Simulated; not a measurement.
All numbers below come from DFT PBE, scalar-relativistic, plane waves, PAW. All cells share a 420 eV cutoff and Γ-centred k meshes spaced at most about 0.3 Å⁻¹ (2π included). Spin is collinear.

Each guess is relaxed in cell and atoms at zero pressure, on a coarse mesh first where it starts far from rest and then on a converged one. The steps can't lower the symmetry of the start, but it can rise. Energies are static (0 K, no zero-point motion).

Two unrelaxed guesses for CrGaC4N4:

Guess 1. (collinear spin from parallel moments)

```xyz
10
Lattice="5.8809 0.0000 0.0000 0.0000 5.8809 0.0000 0.0000 0.0000 5.8809" Properties=species:S:1:pos:R:3 pbc="T T T"
Cr    0.0000    0.0000    0.0000
Ga    2.9404    2.9404    2.9404
C     1.1189    1.1189    1.1189
C     1.1189    4.7620    4.7620
C     4.7620    1.1189    4.7620
C     4.7620    4.7620    1.1189
N     1.7944    1.7944    1.7944
N     1.7944    4.0865    4.0865
N     4.0865    1.7944    4.0865
N     4.0865    4.0865    1.7944
```

Guess 2. (collinear spin from parallel moments)

```xyz
10
Lattice="5.8844 0.0000 0.0000 0.0000 5.8844 0.0000 0.0000 0.0000 5.8844" Properties=species:S:1:pos:R:3 pbc="T T T"
Cr    2.9422    2.9422    2.9422
Ga    0.0000    0.0000    0.0000
C     1.0947    1.0947    1.0947
C     1.0947    4.7897    4.7897
C     4.7897    1.0947    4.7897
C     4.7897    4.7897    1.0947
N     1.7701    1.7701    1.7701
N     1.7701    4.1142    4.1142
N     4.1142    1.7701    4.1142
N     4.1142    4.1142    1.7701
```

Question: Where do they end, and which end is lower?

Answer: Guess 2 ends lower, by 11 meV/atom. Guess 1: P-43m at 20.3 Å³/atom → P-43m at 20.5 Å³/atom; Guess 2: P-43m at 20.4 Å³/atom → P-43m at 21.2 Å³/atom. The shortest distance is 1.18 Å (C–N) in the end of guess 1 and 1.17 Å (C–N) in the end of guess 2. End of guess 1. Conventional cell: a = 5.900 Å. Ga is surrounded by 4 N at 1.88 Å; around Cr lie 4 C at 2.05 Å; C is surrounded by 1 N at 1.18 Å and 1 Cr at 2.05 Å; N has 1 C at 1.18 Å and 1 Ga at 1.88 Å. End of guess 2. Conventional cell: a = 5.960 Å. Around Ga lie 4 C at 1.97 Å; Cr is surrounded by 4 N at 2.02 Å; around C lie 1 N at 1.17 Å and 1 Ga at 1.97 Å; N has 1 C at 1.17 Å and 1 Cr at 2.02 Å.

Ends held by symmetry can be saddle points. Even the lowest of the cells shown lies +0.36 eV/atom against the elements. The magnetic state reached may not be the lowest. Some candidate types were left out of the draw beforehand, so a known form may be missing.
